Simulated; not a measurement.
The elements of this relaxed trial crystal are hidden behind letters.

```
lattice vectors (Å)
  -3.1316    3.1316    6.1264
   3.1316   -3.1316    6.1264
   3.1316    3.1316   -6.1264
fractional positions
X 0.0989 0.0989 0.4139
X 0.6850 0.6850 0.5861
X 0.3150 0.9011 0.0000
X 0.9011 0.3150 0.0000
Z 0.2500 0.7500 0.5000
Z 0.7500 0.2500 0.5000
Z 0.5000 0.5000 0.0000
Q 0.0000 0.0000 0.0000
```

Computed with DFT PBE, scalar-relativistic, plane waves, PAW. Plane waves to 420 eV, an 8×8×8 mesh through Γ for the 8-atom cell and 0.10 eV Gaussian smearing; no spin polarisation.

| Property | Result |
| --- | --- |
| Space group | I-42m (No. 121) |
| Conventional cell | a = 6.263 Å, c = 12.253 Å |
| Volume per atom | 30.04 Å³ |
| Density | 5.86 g/cm³ |
| Energy over the elements | −0.53 eV/atom |
| Gap on the 8×8×8 mesh of the 8-atom cell | 0.04 eV by band count, less than the smearing, so the run treats it as a metal |

Energies are uncorrected and count from the elements' standard states at the same level.

Question: X is a d-block element of period 5, Z is a p-block element of period 5 and Q is a p-block element of period 2. Which elements are they?

Answer: X = Cd, Z = Te, Q = O, so the formula is Cd4Te3O. Density times volume gives a mean mass of 5.86 × 30.04/1.6605 = 106.0 u per atom, and this set has 106.1 u. Cd is surrounded by 1 O at 2.26 Å and 3 Te at 2.84–2.91 Å; around Te on a site of symmetry -4 lie 4 Cd at 2.84 Å; around O lie 4 Cd at 2.26 Å; 1 more site not described. Other sets within the hints have nearly the same mass, so mass alone doesn't settle it; this one was computed.

These runs have no spin–orbit coupling, which can matter for Te. A later test with randomly moved atoms came back to the same energy, though modes that don't fit the test's cell weren't probed. Small gaps are read on the mesh alone, and bands can cross between its points.

Of two of the runs behind this (PBE cell relaxation; inputs of 8 atoms), the shorter took 77 s of wall time and the longer 11 min, on one thread of Intel Xeon at 2.5 GHz (Skylake/Cascade Lake). Launch command: `dft run input.yaml --threads 1 --pin off --max-ram 2560MiB --backend cpu --events-out ev --progress --plain --runs-dir out`. The hosts were shared, and the program was a development build.
